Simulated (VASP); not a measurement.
# BaZrO3 (Pm-3m) in VASP: a series of runs

One crystal, BaZrO3, is run at these levels: PBEsol; tasks: relaxation of cell and atoms.

Program: VASP 6.6.1. These are calculated values, not measurements. Logs are shortened: lines on timing, memory, paths and dates and some standing lists are left out, and cuts for length are marked.

## 1. Starting point

The structure is cubic, space group Pm-3m (No. 221). The conventional cell has a = 4.191 Å, b = 4.191 Å, c = 4.191 Å, α = 90.00°, β = 90.00°, γ = 90.00°. Around Ba (site symmetry m-3m) lie 12 O at 2.96 Å. Zr (site symmetry m-3m) is surrounded by 6 O at 2.10 Å. O (site symmetry 4/mmm) is surrounded by 2 Zr at 2.10 Å.

The cell was built by a generator and needn't be a form met in nature.

## 2. Relaxation of cell and atoms, PBEsol

Input file INCAR:

```
PREC     = Accurate       # precision mode
ENCUT    = 600            # plane-wave cutoff, eV
EDIFF    = 1E-6           # SCF threshold, eV
ISMEAR   = 0              # smearing method
SIGMA    = 0.03           # smearing width, eV
LREAL    = F              # projectors in reciprocal space
LASPH    = T              # aspherical terms in the spheres
NELM     = 80             # most SCF steps
ALGO     = Normal         # electronic algorithm
ISIF     = 3              # what is computed and relaxed
LWAVE    = F              # write WAVECAR
LCHARG   = F              # write CHGCAR
GGA      = PS             # functional
IBRION   = 2              # ionic algorithm
NSW      = 90             # ionic steps
EDIFFG   = -0.01          # ionic threshold
```

Input file KPOINTS:

```
regular mesh
0
Gamma
  6 6 6
```

Input file POSCAR:

```
BaZrO3
1.0
    4.1913400000      0.0000000000      0.0000000000
    0.0000000000      4.1913400000      0.0000000000
    0.0000000000      0.0000000000      4.1913400000
Ba Zr O
1 1 3
Direct
    0.5000000000      0.5000000000      0.5000000000
    0.0000000000      0.0000000000      0.0000000000
    0.5000000000      0.0000000000      0.0000000000
    0.0000000000      0.5000000000      0.0000000000
    0.0000000000      0.0000000000      0.5000000000
```

Potentials or basis: VASP PAW PBE potentials, release 64 (Ba_sv, Zr_sv, O).

Command:

```bash
cat potpaw_PBE.64/Ba_sv/POTCAR potpaw_PBE.64/Zr_sv/POTCAR potpaw_PBE.64/O/POTCAR > POTCAR
mpirun -np 1 vasp_std > vasp.out
```

OUTCAR:

```text
PREC = Accurate
   ENCUT = 600
   EDIFF = 1E-6
   ISMEAR = 0
   LREAL = F
   LASPH = T
   NELM = 80
   ISIF = 3
   GGA = PS
   IBRION = 2
   NSW = 90
   EDIFFG = -0.01

 ion  position               nearest neighbor table
   1  0.500  0.500  0.500-   3 2.96   4 2.96   5 2.96   3 2.96   4 2.96   3 2.96   5 2.96   3 2.96
                             4 2.96   5 2.96   4 2.96   5 2.96   2 3.63   2 3.63   2 3.63   2 3.63
   2  0.000  0.000  0.000-   3 2.10   4 2.10   5 2.10   5 2.10   4 2.10   3 2.10   1 3.63   1 3.63
                             1 3.63   1 3.63   1 3.63   1 3.63   1 3.63   1 3.63
   3  0.500  0.000  0.000-   2 2.10   2 2.10   1 2.96   1 2.96   1 2.96   1 2.96
   4  0.000  0.500  0.000-   2 2.10   2 2.10   1 2.96   1 2.96   1 2.96   1 2.96
   5  0.000  0.000  0.500-   2 2.10   2 2.10   1 2.96   1 2.96   1 2.96   1 2.96

  LATTYP: Found a simple cubic cell.
 ALAT       =     4.1913400000

  Lattice vectors:

 A1 = (   4.1913400000,   0.0000000000,   0.0000000000)
 A2 = (   0.0000000000,   4.1913400000,   0.0000000000)
 A3 = (   0.0000000000,   0.0000000000,   4.1913400000)

Analysis of symmetry for initial positions (statically):
=====================================================================
 Subroutine PRICEL returns:
 Original cell was already a primitive cell.

 Routine SETGRP: Setting up the symmetry group for a
 simple cubic supercell.

 Subroutine GETGRP returns: Found 48 space group operations
 (whereof 48 operations were pure point group operations)
 out of a pool of 48 trial point group operations.

The static configuration has the point symmetry O_h .

Analysis of symmetry for dynamics (positions and initial velocities):
=====================================================================
 Subroutine PRICEL returns:
 Original cell was already a primitive cell.

 Routine SETGRP: Setting up the symmetry group for a
 simple cubic supercell.

 Subroutine GETGRP returns: Found 48 space group operations
 (whereof 48 operations were pure point group operations)
 out of a pool of 48 trial point group operations.

The dynamic configuration has the point symmetry O_h .

 Subroutine INISYM returns: Found 48 space group operations
 (whereof 48 operations are pure point group operations),
 and found     1 'primitive' translations

----------------------------------------------------------------------------------------

                                     Primitive cell

  volume of cell :      73.6307

  direct lattice vectors                    reciprocal lattice vectors
     4.191340000  0.000000000  0.000000000     0.238587182  0.000000000  0.000000000
     0.000000000  4.191340000  0.000000000     0.000000000  0.238587182  0.000000000
     0.000000000  0.000000000  4.191340000     0.000000000  0.000000000  0.238587182

  length of vectors
     4.191340000  4.191340000  4.191340000     0.238587182  0.238587182  0.238587182

  position of ions in fractional coordinates (direct lattice)
     0.500000000  0.500000000  0.500000000
     0.000000000  0.000000000  0.000000000
     0.500000000  0.000000000  0.000000000
     0.000000000  0.500000000  0.000000000
     0.000000000  0.000000000  0.500000000

  ion indices of the primitive-cell ions
   primitive index   ion index
                 1           1
                 2           2
                 3           3
                 4           4
                 5           5

----------------------------------------------------------------------------------------

 KPOINTS: regular mesh

Automatic generation of k-mesh.
 Grid dimensions read from file:
 generate k-points for:    6    6    6

 Generating k-lattice:

  Cartesian coordinates                     Fractional coordinates (reciprocal lattice)
     0.039764530  0.000000000  0.000000000     0.166666667  0.000000000  0.000000000
     0.000000000  0.039764530  0.000000000     0.000000000  0.166666667  0.000000000
     0.000000000  0.000000000  0.039764530     0.000000000  0.000000000  0.166666667

  Length of vectors
     0.039764530  0.039764530  0.039764530

  Shift w.r.t. Gamma in fractional coordinates (k-lattice)
     0.000000000  0.000000000  0.000000000

 Subroutine IBZKPT returns following result:
 ===========================================

 Found     20 irreducible k-points:

 Following reciprocal coordinates:
            Coordinates               Weight
  0.000000  0.000000  0.000000      1.000000
  0.166667  0.000000  0.000000      6.000000
  0.333333  0.000000  0.000000      6.000000
  0.500000  0.000000  0.000000      3.000000
  0.166667  0.166667  0.000000     12.000000
  0.333333  0.166667  0.000000     24.000000
[... 12 lines left out ...]
  0.500000  0.500000  0.333333      6.000000
  0.500000  0.500000  0.500000      1.000000
   k-points           NKPTS =     20   k-points in BZ     NKDIM =     20   number of bands    NBANDS=     24
   number of dos      NEDOS =    301   number of ions     NIONS =      5
   total plane-waves  NPLWV =  46656
   dimension x,y,z NGX =    36 NGY =   36 NGZ =   36
   dimension x,y,z NGXF=    72 NGYF=   72 NGZF=   72
   ions per type =               1   1   3
   NGX,Y,Z   is equivalent  to a cutoff of  14.28, 14.28, 14.28 a.u.
   NGXF,Y,Z  is equivalent  to a cutoff of  28.56, 28.56, 28.56 a.u.
 SYSTEM =  unknown system
   PREC   = accura    normal or accurate (medium, high low for compatibility)
   ISTART =      0    job   : 0-new  1-cont  2-samecut
   ICHARG =      2    charge: 1-file 2-atom 10-const
   ISPIN  =      1    spin polarized calculation?
   LNONCOLLINEAR =      F non collinear calculations
   LSORBIT =      F    spin-orbit coupling
   LASPH  =      T    aspherical Exc in radial PAW
   ENCUT  =  600.0 eV  44.10 Ry    6.64 a.u.   8.37  8.37  8.37*2*pi/ulx,y,z
   NELM   =     80;   NELMIN=  2; NELMDL= -5     # of ELM steps
   EDIFF  = 0.1E-05   stopping-criterion for ELM
   LREAL  =      F    real-space projection
   EDIFFG = -.1E-01   stopping-criterion for IOM
   NSW    =     90    number of steps for IOM
   IBRION =      2    ionic relax: 0-MD 1-quasi-New 2-CG
   NFREE  =      1    steps in history (QN), initial steepest desc. (CG)
   ISIF   =      3    stress and relaxation
   ISYM   =      2    0-nonsym 1-usesym 2-fastsym
   POTIM  = 0.5000    time-step for ionic-motion
   TEBEG  =    0.0;   TEEND  =   0.0 temperature during run
   PSTRESS=    0.0 pullay stress
   NELECT =      40.0000    total number of electrons
   NUPDOWN=      -1.0000    fix difference up-down
   EMIN   =  10.00;   EMAX   =-10.00  energy-range for DOS
   EFERMI =   0.00;   METHOD = LEGACY
   ISMEAR =     0;   SIGMA  =   0.03  broadening in eV -4-tet -1-fermi 0-gaus
   EFERMI_NEDOS =   21; number of points for ismear=-14 and -15
   IALGO  =     38    algorithm
   IMIX   =      4    mixing-type and parameters
     AMIX     =   0.40;   BMIX     =  1.00
     AMIX_MAG =   1.60;   BMIX_MAG =  1.00
  volume/ion in A,a.u.               =      14.73        99.38
  Fermi-wavevector in a.u.,A,eV,Ry     =   1.335802  2.524299 24.277770  1.784366
  Thomas-Fermi vector in A             =   2.464478
   LORBIT       =      0    0 simple, 1 ext, 2 COOP (PROOUT), +10 PAW based schemes
   GGA     = PS    functional components
   LHFCALC =     F    Hartree Fock is set to
   AEXX    =    0.0000 exact exchange contribution
   IVDW    =     0    specifies the selected vdW correction
   LEPSILON=     F    determine dielectric tensor
   LRPA    =     F    only Hartree local field effects (RPA)
 conjugate gradient relaxation of ions
 non-spin polarized calculation
 Gauss-broadening in eV      SIGMA  =   0.03
  energy-cutoff  :      600.00
  volume of cell :       73.63
 maximum number of plane-waves:      2517
 NGX is ok and might be reduce to    36
   NGX = 17   NGY = 17   NGZ = 17

--------------------------------------- Ionic step        1  -------------------------------------------

 number of electron      40.0000010 magnetization

 Free energy of the ion-electron system (eV)
  ---------------------------------------------------
  ext. energy  EPLUGINS =         0.00000000
  ---------------------------------------------------
  free energy    TOTEN  =       -43.62947991 eV

  energy without entropy =      -43.62947991  energy(sigma->0) =      -43.62947991

------------------------ aborting loop because EDIFF is reached ----------------------------------------

  FORCE on cell =-STRESS in cart. coord.  units (eV):
  Direction    XX          YY          ZZ          XY          YZ          ZX
  --------------------------------------------------------------------------------------
  -------------------------------------------------------------------------------------
  Total       -0.1060418     -0.1060418     -0.1060418      0.0000000      0.0000000      0.0000000
  in kB       -2.3074334     -2.3074334     -2.3074334      0.0000000      0.0000000      0.0000000
  external PRESSURE =      -2.3074334 kB  Pullay stress =       0.0000000 kB
[... 63 lines left out ...]
  energy  without entropy=      -43.6294495074  energy(sigma->0) =      -43.62944951

--------------------------------------- Ionic step        3  -------------------------------------------

 number of electron      40.0000009 magnetization

 Free energy of the ion-electron system (eV)
  ---------------------------------------------------
  ext. energy  EPLUGINS =         0.00000000
  ---------------------------------------------------
  free energy    TOTEN  =       -43.62955370 eV

  energy without entropy =      -43.62955370  energy(sigma->0) =      -43.62955370

 E-fermi :   3.8931     XC(G=0): -11.0286

 val. band max:        3.6430950027   @ k =   0.5000   0.5000   0.5000
 cond. band min:       6.7535835906   @ k =   0.0000   0.0000   0.0000
 fundamental gap:      3.1104885879
 Fermi energy:         3.8930588866

 k-point     1 :       0.0000    0.0000    0.0000
  band No.  band energies     occupation
      1     -43.2236      2.00000
      2     -21.5921      2.00000
      3     -21.4357      2.00000
      4     -21.4357      2.00000
      5     -21.4357      2.00000
      6     -12.6485      2.00000
[... 561 lines left out ...]
  FREE ENERGIE OF THE ION-ELECTRON SYSTEM (eV)
  ---------------------------------------------------
  free  energy   TOTEN  =       -43.6295537046 eV

  energy  without entropy=      -43.6295537046  energy(sigma->0) =      -43.62955370

 reached required accuracy - stopping structural energy minimisation
```

Run time: 1.7 min. Hardware: 1 thread of Intel Xeon Platinum 8488C (Sapphire Rapids), shared host; peak memory 0.24 GiB.

What came out:

| Item | Value |
| --- | --- |
| Free energy | -43.6296 eV |
| Relaxed volume | 14.71 Å³/atom |
| Relaxed cell | a = 4.189 Å, b = 4.189 Å, c = 4.189 Å, α = 90.00°, β = 90.00°, γ = 90.00° |
| Space group after relaxing (to 0.05 Å) | Pm-3m (No. 221) |
| Energy gained by relaxing | 0.0 meV/atom |
| Ionic steps | 3 |
| Pressure after relaxing | 0.0 GPa |
| Band gap on the k mesh | 3.11 eV, indirect (least direct gap 3.33 eV) |

Final structure:
```
Ba Zr O
1.0
     4.18937    0.00000    0.00000
     0.00000    4.18937    0.00000
     0.00000    0.00000    4.18937
Ba Zr O
1 1 3
Direct
  0.50000 0.50000 0.50000
  0.00000 0.00000 0.00000
  0.50000 0.00000 0.00000
  0.00000 0.50000 0.00000
  0.00000 0.00000 0.50000
```

Caveat: the PAW data sets were made with another functional, which shifts forces and pressure a little; spin-orbit coupling is left out, which moves the levels of the heavy elements. A k mesh can miss the band edges.

## 3. Relaxation of cell and atoms, PBEsol

INCAR, as its differences from that of step 2:

```diff
@@ -2,3 +2,3 @@
 ENCUT    = 600            # plane-wave cutoff, eV
-EDIFF    = 1E-6           # SCF threshold, eV
+EDIFF    = 1E-7           # SCF threshold, eV
 ISMEAR   = 0              # smearing method
@@ -15,2 +15,2 @@
 NSW      = 90             # ionic steps
-EDIFFG   = -0.01          # ionic threshold
+EDIFFG   = -0.005         # ionic threshold
```

KPOINTS is that of step 2.

Input file POSCAR:

```
BaZrO3                                  
1.0
    4.1893659055     -0.0000000000      0.0000000000
    0.0000000000      4.1893659055     -0.0000000000
   -0.0000000000      0.0000000000      4.1893659055
  Ba              Zr              O             
     1     1     3
Direct
     0.5000000000000000    0.5000000000000000    0.5000000000000000
     0.0000000000000000    0.0000000000000000    0.0000000000000000
     0.5000000000000000    0.0000000000000000    0.0000000000000000
     0.0000000000000000    0.5000000000000000    0.0000000000000000
     0.0000000000000000    0.0000000000000000    0.5000000000000000
```

Potentials or basis: VASP PAW PBE potentials, release 64 (Ba_sv, Zr_sv, O).

Command:

```bash
cat potpaw_PBE.64/Ba_sv/POTCAR potpaw_PBE.64/Zr_sv/POTCAR potpaw_PBE.64/O/POTCAR > POTCAR
mpirun -np 1 vasp_std > vasp.out
```

It took 47 s on 1 thread of Intel Xeon Platinum 8488C (Sapphire Rapids), shared host; peak memory 0.23 GiB.

The run converged. Its results:

```yaml
Free_energy: -43.6293 eV
Pressure_after_relaxing: 0.0 GPa
Band_gap_on_the_k_mesh: 3.11 eV, indirect (least direct gap 3.33 eV)
```

Final structure:
```cif
data_structure
_symmetry_space_group_name_H-M 'P 1'
_symmetry_Int_Tables_number 1
_cell_length_a 4.1894
_cell_length_b 4.1894
_cell_length_c 4.1894
_cell_angle_alpha 90.000
_cell_angle_beta 90.000
_cell_angle_gamma 90.000
_cell_volume 73.53
loop_
_atom_site_label
_atom_site_type_symbol
_atom_site_fract_x
_atom_site_fract_y
_atom_site_fract_z
_atom_site_occupancy
Ba1 Ba 0.50000 0.50000 0.50000 1
Zr1 Zr 0.00000 0.00000 0.00000 1
O1 O 0.50000 0.00000 0.00000 1
O2 O 0.00000 0.50000 0.00000 1
O3 O 0.00000 0.00000 0.50000 1
```

Levels at points of the mesh, in eV from the valence-band top:
| k point | band 17 | band 18 | band 19 | band 20 | band 21 | band 22 | band 23 | band 24 |
| --- | --- | --- | --- | --- | --- | --- | --- | --- |
| (0.00, 0.00, 0.00) | -1.00 | -0.22 | -0.22 | -0.22 | 3.11 | 3.11 | 3.11 | 4.55 |
| (0.50, 0.00, 0.00) | -1.76 | -1.72 | -0.45 | -0.45 | 3.57 | 5.70 | 5.70 | 6.37 |
| (0.50, 0.50, 0.00) | -0.94 | -0.94 | -0.79 | -0.08 | 5.66 | 5.66 | 6.43 | 6.46 |
| (0.50, 0.50, 0.50) | -2.56 | 0.00 | 0.00 | 0.00 | 5.91 | 5.91 | 5.91 | 7.01 |

Caveat: the relaxation stopped at its first step, so nothing moved; the PAW data sets were made with another functional, which shifts forces and pressure a little; spin-orbit coupling is left out, which moves the levels of the heavy elements. A k mesh can miss the band edges.
